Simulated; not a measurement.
The cell is Ga2SbN as one 8-atom ordering (P-4m2) on the zincblende lattice; cell and atoms were relaxed with r2SCAN. The symmetry is P-4m2 (No. 115, tetragonal); conventional cell a = 3.792 Å, c = 10.412 Å, 18.72 Å³ an atom. N is surrounded by 4 Ga at 2.07–2.12 Å; Ga is surrounded by 4 N at 2.07 Å; Ga is surrounded by 2 N at 2.12 Å and 2 Sb at 2.58 Å; Sb is surrounded by 4 Ga at 2.54–2.58 Å; Ga is surrounded by 4 Sb at 2.54 Å.

```cif
data_structure
_symmetry_space_group_name_H-M 'P-4m2'
_symmetry_Int_Tables_number 115
_cell_length_a 3.7923
_cell_length_b 3.7923
_cell_length_c 10.4116
_cell_angle_alpha 90.000
_cell_angle_beta 90.000
_cell_angle_gamma 90.000
_cell_volume 149.73
loop_
_atom_site_label
_atom_site_type_symbol
_atom_site_symmetry_multiplicity
_atom_site_Wyckoff_symbol
_atom_site_fract_x
_atom_site_fract_y
_atom_site_fract_z
_atom_site_occupancy
N1 N 2 g 0.50000 0.00000 0.07890 1
Ga1 Ga 1 b 0.50000 0.50000 0.00000 1
Ga2 Ga 2 e 0.00000 0.00000 0.83088 1
Sb1 Sb 2 g 0.50000 0.00000 0.66244 1
Ga3 Ga 1 c 0.50000 0.50000 0.50000 1
```

The questions ask for values computed with a PAW code on this geometry. No magnetic order and no zero-point or thermal motion; the cell was built from a prototype and may be hypothetical.

Problem. Is there a gap with PBE, and of what kind?

Solution. PBE gives no gap: the lowest nominally empty band dips 0.16 eV below the top of the last filled one (its bottom at X–R (0.30 of the way from X), the top at Z–R (0.33 of the way from Z)), so the cell is a metal or semimetal at this level.

Problem. What does PBE+SOC give for the gap (6×6×4 mesh)?

Solution. PBE+SOC gives no gap: the lowest nominally empty band dips 0.30 eV below the top of the last filled one (its bottom at X, the top at Z), so the cell is a metal or semimetal at this level.

Problem. What does r2SCAN give for the gap (6×6×4 mesh)?

Solution. With r2SCAN the bands overlap by 0.16 eV (counted from 1, band 46 peaks at Z–R (0.33 of the way from Z) and band 47 bottoms out at X): no gap.

Only the levels marked +SOC include spin-orbit coupling.

Where an edge lies off the special points, it is a point of the mesh or the k point where a search put PBE's edge or least direct gap, reused for the other functionals, whose own edges may lie a little apart.

Time and hardware: 5 timed runs behind this (inputs of 8 atoms) took 22 s to 2.5 min of wall time each (median 24 s), on 2 threads of AMD EPYC 7R13 (Zen 3), plus one NVIDIA H100 GPU for one of the runs. Of these: PBE band structure, 22 s on 2 threads; r2SCAN single point, 23 s on 2 threads; PBE relaxation, 69 s on 2 threads; r2SCAN relaxation, 2.5 min on 2 threads. Launch command of the longest: `dft run input.yaml --threads 2 --pin off --max-ram 20275MiB --backend cpu --events-out ev --progress --plain --runs-dir out`. The times give a sense of scale, and aren't a controlled comparison. The hosts were shared, so the times are rough. The program was a development build.
